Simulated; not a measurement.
SiS₂ (CdCl2 type) (r2SCAN+rVV10 geometry), in the program:

```
Si S
1.0
     1.64106    0.94747    5.93190
    -1.64106    0.94747    5.93190
     0.00000   -1.89493    5.93190
Si S
1 2
Direct
  0.00000 0.00000 0.00000
  0.25963 0.25963 0.25963
  0.74037 0.74037 0.74037
```

G0W0@PBE with 208 empty bands, a screening cutoff of 140 eV and a 4×4×4 mesh (PAW, contour deformation) gives 2.385 eV over the mesh points, from a PBE gap of 1.351 eV; it sums over 216 bands with 209 plane waves in the screening and a wave cutoff of 420 eV. G0W0 here is at a finite number of bands, screening cutoff and k mesh, not at the basis limit. Note: simulated data, non-magnetic, for a generated structure that need not be the stable one.

Question: Estimate the gap with starting point LDA.

Answer: 2.295 eV (-0.090 eV), from a Kohn-Sham gap of 1.184 eV.

Question: Estimate the gap with potentials of the kind norm-conserving.

Answer: 2.401 eV (+0.016 eV), from a Kohn-Sham gap of 1.359 eV.

Question: Estimate the gap with empty bands 382, screening cutoff 210 eV.

Answer: 2.439 eV (+0.054 eV), from a Kohn-Sham gap of 1.351 eV.

Question: Estimate the gap with starting point r2SCAN.

Answer: 2.598 eV (+0.213 eV), from a Kohn-Sham gap of 1.703 eV.

Cost: 5 timed runs behind this (inputs of 3 atoms) took 2 to 6.5 min of wall time each (median 2.3 min), on 2 threads of Intel Xeon at 2.5 GHz (Skylake/Cascade Lake). Launch command: `dft run input.yaml --threads 2 --pin off --max-ram 3686MiB --backend cpu --events-out ev --progress --plain --runs-dir out`. The hosts were shared, and the program was a development build.
